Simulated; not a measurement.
# Ti₃Te₂Se: competing structures

Level of theory: DFT PBE, scalar-relativistic, plane waves, PAW. All cells share a 420 eV cutoff and Γ-centred k meshes spaced at most about 0.3 Å⁻¹ (about 0.25 or finer for metals, 2π included). Spin is collinear in cells that carry moments; the others ran without spin or lost their moments.

Energies over the elements count from the elements' standard structures at the same level, with no fitted energy shifts.

Temperature and zero-point effects are left out. Larger cells and other orderings weren't all tried, so the list isn't exhaustive. No dispersion correction is applied, so the spacing and binding between layers, chains or molecules are poorly described (P4mm), and this can change margins and order among such cells. Spin–orbit coupling, which can matter for Te, is left out. The reference forms of Se and Te are held partly by dispersion forces, which this level lacks. Another magnetic order may lie lower.

Invented guesses were relaxed alike, and ends that match in structure, energy and magnetic state were merged. ΔE counts from the first row. Coordination counts Se or Te atoms around Ti (for each partner element, those within 1.25 times its shortest distance or 1.15 times the sum of covalent radii, where it is the nearest in units of that sum or under 1.3; a slash parts the counts of unlike sites).

```json
{"#": "1", "reached from": "AlSi3W2 type (P4mm)", "type and space group": "P4mm (No. 99)", "atoms": "6", "Å³/atom": "21.4", "coordination": "Ti 5/8", "ΔE (meV/atom)": "0", "gap on mesh (eV)": "0.00", "moments": "none"}
{"#": "2", "reached from": "Sn2PbSe3 type (P-3m1)", "type and space group": "P-3m1 (No. 164)", "atoms": "6", "Å³/atom": "21.5", "coordination": "Ti 6", "ΔE (meV/atom)": "37", "gap on mesh (eV)": "0.00", "moments": "parallel, 0.6 μB"}
{"#": "3", "reached from": "Ti3NbAl2 type (P-3m1)", "type and space group": "P-3m1 (No. 164)", "atoms": "6", "Å³/atom": "19.0", "coordination": "Ti 8", "ΔE (meV/atom)": "81", "gap on mesh (eV)": "0.00", "moments": "none"}
```

The lowest: Space group P4mm (No. 99), tetragonal, a = 3.497 Å, c = 10.477 Å. Around Ti on its first site lie 5 Te at 2.80–2.88 Å, 4 Ti at 2.91 Å, 1 Ti at 3.27 Å and 4 Ti at 3.50 Å; Ti on its second site is surrounded by 4 Se at 2.75 Å, 4 Te at 3.16 Å, 1 Ti at 3.27 Å and 4 Ti at 3.50 Å; Ti on its third site is surrounded by 5 Te at 2.81–2.84 Å, 4 Ti at 2.91 Å and 4 Ti at 3.50 Å; around Te on its first site lie 5 Ti at 2.81–2.88 Å; around Se lie 4 Ti at 2.75 Å and 1 Te at 3.18 Å; 1 more site not described. Its energy over the elements is −0.61 eV/atom. Whether it is stable depends on the other phases of the system, which aren't compared here. An observed structure of this formula, if there is one, may be missing.

Space group P4mm (No. 99). a = 3.497 Å, b = 3.497 Å, c = 10.477 Å, α = 90.00°, β = 90.00°, γ = 90.00°
```json
{"atom": "Ti", "site": "1a", "symmetry": "4mm", "x": "0.0000", "y": "0.0000", "z": "0.6571"}
{"atom": "Ti", "site": "1a", "symmetry": "4mm", "x": "0.0000", "y": "0.0000", "z": "0.3448"}
{"atom": "Ti", "site": "1b", "symmetry": "4mm", "x": "0.5000", "y": "0.5000", "z": "0.8041"}
{"atom": "Te", "site": "1a", "symmetry": "4mm", "x": "0.0000", "y": "0.0000", "z": "0.9322"}
{"atom": "Te", "site": "1b", "symmetry": "4mm", "x": "0.5000", "y": "0.5000", "z": "0.5326"}
{"atom": "Se", "site": "1b", "symmetry": "4mm", "x": "0.5000", "y": "0.5000", "z": "0.2292"}
```

The second: Space group P-3m1 (No. 164), trigonal, a = 3.895 Å, c = 9.822 Å. Ti on a site of symmetry 3m is surrounded by 3 Se at 2.52 Å, 3 Te at 3.00 Å and 3 Ti at 3.20 Å; Ti on a site of symmetry -3m is surrounded by 6 Te at 2.87 Å; Te has 6 Ti at 2.87–3.00 Å; Se has 6 Ti at 2.52 Å. Counting Se or Te atoms around Ti, the first has Ti 5/8 and the second has Ti 6. Cells relaxed within their symmetry can be saddle points.

```
Ti Te Se
1.0
     3.89475    0.00000    0.00000
    -1.94738    3.37295    0.00000
     0.00000    0.00000    9.82170
Ti Te Se
3 2 1
Direct
  0.33333 0.66667 0.11563
  0.66667 0.33333 0.88437
  0.00000 0.00000 0.50000
  0.33333 0.66667 0.68205
  0.66667 0.33333 0.31795
  0.00000 0.00000 0.00000
```

Some candidate types were left out of the draw beforehand, so a known form may be missing.
